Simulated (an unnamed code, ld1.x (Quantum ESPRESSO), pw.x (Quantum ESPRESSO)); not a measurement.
# From atom to crystal: ultrasoft potential for H (Z = 1)

```json
{
  "Element": "hydrogen",
  "Generator": "ld1.x (Quantum ESPRESSO) 7.5",
  "Type": "ultrasoft",
  "Functional": "PBEsol",
  "Relativity": "scalar-relativistic",
  "Frozen core": "none",
  "Valence charge": "1",
  "Reference configuration": "1s1",
  "Partial waves": "1s (bound): rcut 1.20, rcutus 1.50 bohr; 1s channel at 0.5 Ry: rcut 1.20, rcutus 1.50 bohr; 2p channel at -0.15 Ry: rcut 1.35, rcutus 1.60 bohr; 2p channel at 1.5 Ry: rcut 1.35, rcutus 1.60 bohr",
  "Local potential": "all-electron potential smoothed inside 1.55 bohr (lloc = -1)",
  "Core correction": "none",
  "Augmentation charge": "PSQ, radius 0.95 bohr"
}
```

Crystal test: diamond H in pw.x 7.5, no spin, 15³ k-points, Fermi–Dirac smearing 0.01 Ry, cutoffs 40/660 Ry. The reference is all-electron LAPW (unnamed code) with the same functional, mesh and smearing; V0 and B0 come from Birch–Murnaghan fits to the pressures at five volumes. Errors are pseudo minus all-electron; Δ is the rms difference of the E(V) curves that follow from these fits, minima aligned, over ±6 % about the mean V0. Mesh and smearing are coarse, so the numbers serve the comparison and aren't converged zero-temperature values; the lattice is a test structure that the element need not adopt.

All-electron: a0 = 2.994 Å (V0 = 3.35 Å³/atom), B0 = 95.5 GPa.

**Question.** How far does the potential miss the all-electron equation of state?

**Answer.** mean pressure error (GPa): +0.40; a0 (Å): 2.998; a0 error (%): +0.14; B0 error (%): -0.2; Δ (meV/atom): 0.3. The largest radius (1.60 bohr) exceeds half the bond length (1.22 bohr), so the spheres overlap, which is one possible source of error among others.

| V (Å³/atom) | P all-electron (GPa) | P pseudo (GPa) |
| --- | --- | --- |
| 3.187 | 5.27 | 5.72 |
| 3.271 | 2.49 | 2.91 |
| 3.355 | -0.03 | 0.37 |
| 3.439 | -2.30 | -1.93 |
| 3.523 | -4.34 | -4.00 |

**Question.** At the middle volume, how do free energy and pressure move when the wave cutoff is lowered (ecutrho held at 660 Ry)?

**Answer.**

```tsv
cutoff (Ry)	shift of F (meV/atom)	shift of P (GPa)
18	+7.4	-1.42
24	+0.5	-0.09
32	+0.2	+0.03
```

The run at the middle volume (120 k-points, 5 iterations) took about 2.1 s on one core of a shared host (Neoverse-V1, 32 threads, 247 GiB, load 15).
